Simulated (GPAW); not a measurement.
Runs of GPAW 26.7.0 on NbW. The structure is cubic, space group Fm-3m (No. 225). The conventional cell has a = 5.347 Å, b = 5.347 Å, c = 5.347 Å, α = 90.00°, β = 90.00°, γ = 90.00°. Around Nb (site symmetry m-3m) lie 6 W at 2.67 Å. W (site symmetry m-3m) has 6 Nb at 2.67 Å as nearest neighbours. The cell was built by a generator and needn't be a form met in nature.

```csv
level,potentials or basis,eigensolver,gap on the mesh (eV),pressure (GPa),relaxed volume (Å³/atom)
SCAN,"GPAW PAW data sets (gpaw-data 1.2.1), pw",-,none,0.0,18.70
revPBE,"the program's PAW data sets (release 1.2.1) made for this functional, pw",-,none,0.0,19.43
r2SCAN,"GPAW PAW data sets (gpaw-data 1.2.1), pw",-,none,-0.2,-
BLYP,"PAW data sets generated in the run's folder for this functional, pw",davidson,none,0.1,(a)
TPSS,"GPAW PAW data sets (gpaw-data 1.2.1), pw",davidson,none,0.0,18.79
```

Alike in all rows: task relaxation of cell and atoms; no spin polarisation; cell relaxed; k mesh 6 × 6 × 6; cutoff (eV) 600; smearing fermi-dirac 0.05 eV.

Task: Estimate the missing entries.

Result: (a) 19.99.

Caveats: the real-space grid changes only in steps as the cell moves; the PAW data sets were made with another functional, which shifts forces and pressure a little (some runs); the relaxation stopped at its first step, so nothing moved (some runs).

A k mesh can miss the band edges, and the runs leave out spin-orbit coupling on Nb, W.

A gap of «none» marks a metal or a gap under the smearing width.

Wall-clock times with 2 atoms in the input: revPBE cell relaxation, 36 s; BLYP cell relaxation, 38 s; r2SCAN cell relaxation, 47 s; SCAN cell relaxation, 2.8 min; TPSS cell relaxation, 2.8 min. They ran on one thread of Arm Neoverse V2. Each time covers all that its run computed. The hosts were shared with other jobs.
